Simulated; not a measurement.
Zincblende AlP was relaxed with r2SCAN, strained in 3 ways (changes of length per length), its atoms relaxed again with r2SCAN, and run with HSE06. Calculated for a static, non-magnetic cell.

Biaxial +3.35 % in x and y, z held. Input:
```yaml
crystal:
  lattice:
    - [0.0, 2.8310223258, 2.7392572093]
    - [2.8310223258, 0.0, 2.7392572093]
    - [2.8310223258, 2.8310223258, 0.0]
  atoms:
    - { symbol: Al, position: [0.0, 0.0, 0.0] }
    - { symbol: P, position: [0.25, 0.25, 0.25] }
kpoints:
  mp_grid: { grid: [6, 6, 6] }
  band_path:
    path:
      - [0.0, 0.0, 0.0]
      - [-0.5, -0.5, 0.0]
      - [-0.375, -0.375, 0.25]
      - [-0.375, 0.0, 0.375]
      - [0.0, 0.0, 0.5]
      - [-0.5, -0.25, 0.25]
    npoints: 1
hamiltonian:
  xc: hse06
scf:
  occupations: { method: fixed }
  n_extra_bands: 4
output:
  forces: true
  stress: true
  eigenvalues: true
  write_density: true
  write_potential: true
  elf: true
  volumetric_format: npy
```

Main results, then levels in eV from the Fermi energy at the points of the path (names of the unstrained zone, bands numbered from 0):
```
Crystal: 2 atoms, lattice volume = 43.909 Å³
Basis set: ecut = 420 eV, 877 PW (Γ)
Symmetry: 8 space group operations
Space group: I-4m2 (ITA 119)
k-points: 30 of 216 (time reversal used)
Free energy (F): -1295.383320 eV
Fermi energy:    3.977813 eV
--- Stress (GPa, compression-positive) ---
       -6.102579       0.000000       0.000000
        0.000000      -6.102579       0.000000
        0.000000       0.000000      -3.856302
  P = ⅓ Tr σ = -5.3538 GPa (-53.538 kbar)
```
```tsv
point	band_0	band_1	band_2	band_3	band_4	band_5	band_6
Γ	-12.401	-0.151	-0.151	0.000	3.452	5.251	5.297
X	-10.005	-5.520	-2.397	-2.397	2.192	2.937	11.632
U	-10.077	-5.291	-3.505	-2.017	2.977	5.536	9.166
K	-10.135	-5.439	-3.512	-1.786	3.216	5.915	9.034
L	-10.736	-5.832	-1.020	-0.761	3.228	5.461	5.779
W	-10.024	-5.279	-3.256	-2.879	4.911	6.352	6.857
```

With HSE06 the valence top lies at Γ and the conduction bottom at X, 2.19 eV higher; the smallest vertical gap, at Γ, is 3.45 eV. The mean pressure at these positions is -5.4 GPa, compression counted positive. The stress of a hybrid is loosely converged here.

Epitaxial -0.31 % in the plane normal to [111], free normal strain +0.15 %. These blocks change:
```yaml
crystal:
  lattice:
    - [0.0084916973, 2.7392572093, 2.7392572093]
    - [2.7392572093, 0.0084916973, 2.7392572093]
    - [2.7392572093, 2.7392572093, 0.0084916973]
  atoms:
    - { symbol: Al, position: [0.0002247993, 0.0002247993, 0.0002247993] }
    - { symbol: P, position: [0.2497752007, 0.2497752007, 0.2497752007] }
kpoints:
  mp_grid: { grid: [6, 6, 6] }
  band_path:
    path:
      - [0.0, 0.0, 0.0]
      - [-0.5, -0.5, 0.0]
      - [-0.375, -0.375, 0.25]
      - [-0.375, 0.0, 0.375]
      - [0.0, 0.0, 0.5]
      - [-0.5, -0.25, 0.25]
      - [0.0, 0.5, 0.5]
    npoints: 1
output:
  forces: true
  stress: true
  eigenvalues: true
```

```
Crystal: 2 atoms, lattice volume = 40.917 Å³
Basis set: ecut = 420 eV, 821 PW (Γ)
Symmetry: 6 space group operations
Space group: R3m (ITA 160)
k-points: 32 of 216 (time reversal used)
Free energy (F): -1295.439951 eV
Fermi energy:    4.533803 eV
--- Stress (GPa, compression-positive) ---
        0.314689      -0.205944      -0.205944
       -0.205944       0.314689      -0.205944
       -0.205944      -0.205944       0.314689
  P = ⅓ Tr σ = 0.3147 GPa (3.147 kbar)
```
```tsv
point	band_0	band_1	band_2	band_3	band_4	band_5	band_6
Γ	-12.729	-0.040	0.000	0.000	4.184	5.447	5.506
X	-10.155	-5.832	-2.332	-2.293	2.262	3.230	12.393
U	-10.193	-5.514	-3.722	-1.884	3.199	5.992	9.624
K	-10.185	-5.510	-3.711	-1.919	3.161	6.056	9.609
L	-10.878	-6.068	-0.864	-0.845	3.622	5.708	5.740
W	-10.101	-5.395	-3.455	-3.035	5.131	7.002	7.060
(0,1/2,1/2)	-10.155	-5.832	-2.332	-2.293	2.262	3.230	12.393
```

The HSE06 gap is indirect, 2.26 eV (Γ to X), below the direct gap of 4.18 eV at Γ. The mean stress, +0.3 GPa, is small, and the program warns that its thresholds are loose for a hybrid's stress.

Xy shear, engineering strain (angle) -1.13 %. These blocks change:
```yaml
crystal:
  lattice:
    - [-0.0154768032, 2.7392572093, 2.7392572093]
    - [2.7392572093, -0.0154768032, 2.7392572093]
    - [2.7237804061, 2.7237804061, 0.0]
  atoms:
    - { symbol: Al, position: [-0.0008096609, -0.0008096609, 0.0008096609] }
    - { symbol: P, position: [0.2508096609, 0.2508096609, 0.2491903391] }
output:
  forces: true
  stress: true
  eigenvalues: true
```

```
Crystal: 2 atoms, lattice volume = 41.107 Å³
Basis set: ecut = 420 eV, 837 PW (Γ)
Symmetry: 4 space group operations
Space group: Imm2 (ITA 44)
k-points: 46 of 216 (time reversal used)
Free energy (F): -1295.439231 eV
Fermi energy:    4.524649 eV
--- Stress (GPa, compression-positive) ---
       -0.106877       0.747070       0.000000
        0.747070      -0.106877       0.000000
        0.000000       0.000000      -0.113626
  P = ⅓ Tr σ = -0.1091 GPa (-1.091 kbar)
```
```tsv
point	band_0	band_1	band_2	band_3	band_4	band_5	band_6
Γ	-12.735	-0.094	-0.048	0.000	4.101	5.369	5.452
X	-10.179	-5.850	-2.406	-2.265	2.230	3.204	12.306
U	-10.199	-5.524	-3.712	-1.990	3.080	6.096	9.544
K	-10.212	-5.532	-3.731	-1.928	3.149	5.980	9.548
L	-10.881	-6.071	-0.923	-0.890	3.531	5.637	5.694
W	-10.125	-5.416	-3.471	-3.053	5.092	6.934	7.016
```

The HSE06 gap is indirect, 2.23 eV (Γ to X), below the direct gap of 4.10 eV at Γ. The mean stress is close to zero (-0.1 GPa). (The program warns that its thresholds are loose for a hybrid's stress.)

The meshes of the hybrids are coarse, so their gaps aren't converged to the digits shown.

Run times: 3 timed runs behind this (HSE06 single point; inputs of 2 atoms) needed 38 to 47 s of wall time each, on 4 threads of Arm Neoverse N1. Launch command: `dft run input.yaml --threads 4 --pin off --max-ram 3686MiB --backend cpu --events-out ev --progress --plain --runs-dir out`. The hosts were shared with other jobs. The program was a development build.
